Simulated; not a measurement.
**Two states of MnN**

```
Mn N
1.0
     4.15654    2.07827    2.07827
     2.07827    4.15654    2.07827
     2.07827    2.07827    4.15654
Mn N
2 2
Cartesian
  0.0000 0.0000 0.0000
  4.1565 4.1565 4.1565
  2.0783 2.0783 2.0783
  6.2348 6.2348 6.2348
```

Level: PBE, with U_eff = 3.65 eV on Mn d (all-electron-ortho-atomic projectors); 420 eV; 7×7×7 Γ-centred mesh; fermi-dirac occupations (width 0.1 eV); the program, fixed geometry.

State A: Mn1 up, Mn2 down (collinear spin). State B: Mn1 up, Mn2 up (collinear spin).

Problem. Which state is lower, and how do they differ?

Solution. State B is lower by 190.7 meV an atom at zero smearing; in free energy at this smearing B lies -182.6 meV an atom from A.

```
state  free energy (meV/atom)  largest moment in a small sphere (μB)  net moment (μB/cell)  gap on mesh (eV)  pressure (GPa)  largest force (eV/Å)
    A                   182.6                                   3.35                  0.00             metal            21.3                  0.00
    B                     0.0                                   3.58                  7.91             metal            29.5                  0.00
```

Origin: a known structure type with other elements, at an estimated volume, so it need not be a known compound. Caveats: another magnetic order, which this cell may not hold, can open a gap; the k mesh is coarse if the cell is a metal; atoms or cell far from equilibrium.

Cost: of two timed runs behind this (inputs of 4 atoms), the shorter took 24 s of wall time and the longer 25 s, on one thread (processor not recorded). The program was a development build.
